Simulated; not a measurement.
Computed with an electronic-structure code, DFT PBE, scalar-relativistic, plane waves, PAW. All cells share a 420 eV cutoff and Γ-centred k meshes spaced at most about 0.3 Å⁻¹ (about 0.25 or finer for metals, 2π included). No spin polarisation in the final relaxations.

Temperature and zero-point effects are left out. All come from trial cells, and lower structures may exist.

Question: These unrelaxed guesses for Al3Si2B are each relaxed within their symmetry. Order them by the energy at which they end, lowest first.
1.

```
Al Si B
1.0
     0.00000    3.91705    3.96897
     3.04959    0.00000    3.96897
     3.04959    3.91705    0.00000
Al Si B
3 2 1
Direct
  0.18667 0.18667 0.81333
  0.81333 0.81333 0.18667
  0.50000 0.50000 0.50000
  0.23098 0.76902 0.76902
  0.76902 0.23098 0.23098
  0.00000 0.00000 0.00000
```

2.

```
Al Si B
1.0
     2.55937    1.47765    3.81641
    -2.55937    1.47765    3.81641
     0.00000   -2.95530    3.81641
Al Si B
3 2 1
Direct
  0.00000 0.50000 0.00000
  0.50000 0.00000 0.00000
  0.00000 0.00000 0.50000
  0.62707 0.62707 0.62707
  0.37293 0.37293 0.37293
  0.00000 0.00000 0.00000
```

3.

```
Al Si B
1.0
     4.41491    0.00000    0.00000
    -2.20746    3.82343    0.00000
     0.00000    0.00000    5.20884
Al Si B
3 2 1
Direct
  0.33333 0.66667 0.50000
  0.66667 0.33333 0.50000
  0.00000 0.00000 0.50000
  0.33333 0.66667 0.00000
  0.66667 0.33333 0.00000
  0.00000 0.00000 0.00000
```

4.

```
Al Si B
1.0
     3.84512    0.00000    0.00000
    -1.92256    3.32997    0.00000
     0.00000    0.00000    6.52042
Al Si B
3 2 1
Direct
  0.33333 0.66667 0.14550
  0.66667 0.33333 0.85450
  0.00000 0.00000 0.00000
  0.33333 0.66667 0.80057
  0.66667 0.33333 0.19943
  0.00000 0.00000 0.50000
```

Answer: 2 (ends in R-3m, 0 meV/atom), 1 (ends in Fmmm, 31 meV/atom), 4 (ends in P-3m1, 100 meV/atom), 3 (ends in P6/mmm, 250 meV/atom). Even the lowest end lies +0.41 eV/atom against the elements.

Cells relaxed within their symmetry can be saddle points. Some types were kept out of the candidates beforehand, so the set may lack a known form.

Run times: 4 of the runs behind this (PBE cell relaxation; inputs of 6 atoms) took 39 s to 3.5 min of wall time each, on one thread of Arm Neoverse V2. Launch command: `dft run input.yaml --threads 1 --pin off --max-ram 2560MiB --backend cpu --events-out ev --progress --plain --runs-dir out`. The hosts were shared, and the program was a development build.
